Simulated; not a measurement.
# Structure relaxation of BaH3

Level of theory: DFT PBE, scalar-relativistic, plane waves, PAW. Cutoff 420 eV, Γ-centred k mesh, Gaussian smearing, no spin polarisation in the final step.

BaH3 was placed on the ReO3 structure type (Pm-3m, No. 221), with Ba in place of Re, H in place of O, at a guessed volume.

```
CELL_PARAMETERS angstrom
4.13251 0.00000 0.00000
0.00000 4.13251 0.00000
0.00000 0.00000 4.13251
ATOMIC_POSITIONS crystal
Ba 0.00000 0.00000 0.00000
H 0.50000 0.00000 0.00000
H 0.00000 0.50000 0.00000
H 0.00000 0.00000 0.50000
```

Cell and atoms relax at zero pressure; the relaxation can't lower the symmetry of the start. After a coarse first stage the cell is made exact in the group found at 0.06 Å.

The zero of energy is the elements' standard structures at the same level (H₂ as a molecule); no fitted shifts are applied.

(1) Which crystal results?

(2) What are its volume, energy, density and gap?

## Answers

(1) It keeps Pm-3m (No. 221). The result has the ReO3 structure. Conventional cell: a = 4.987 Å. Around Ba lie 6 H at 2.49 Å; H is coordinated by 2 Ba at 2.49 Å.

```
Ba H
1.0
     4.98716    0.00000    0.00000
     0.00000    4.98716    0.00000
     0.00000    0.00000    4.98716
Ba H
1 3
Cartesian
  0.0000 0.0000 0.0000
  2.4936 0.0000 0.0000
  0.0000 2.4936 0.0000
  0.0000 0.0000 2.4936
```

(2) The volume per atom is 31.01 Å³. The density is 1.88 g/cm³, the energy over the elements is 0.41 eV/atom and the gap on the 10×10×10 mesh is 0 eV (a metal).

The final run used a 10×10×10 mesh on its 4-atom cell and 0.10 eV smearing. The k mesh leaves about 4 meV/atom of noise in metals. Symmetry constrained the relaxation, so the result can be a saddle point.

Cost: 3 runs of about 0.67 core-minutes in all, on Intel Xeon Platinum 8259CL (Skylake/Cascade Lake) (shared hosts).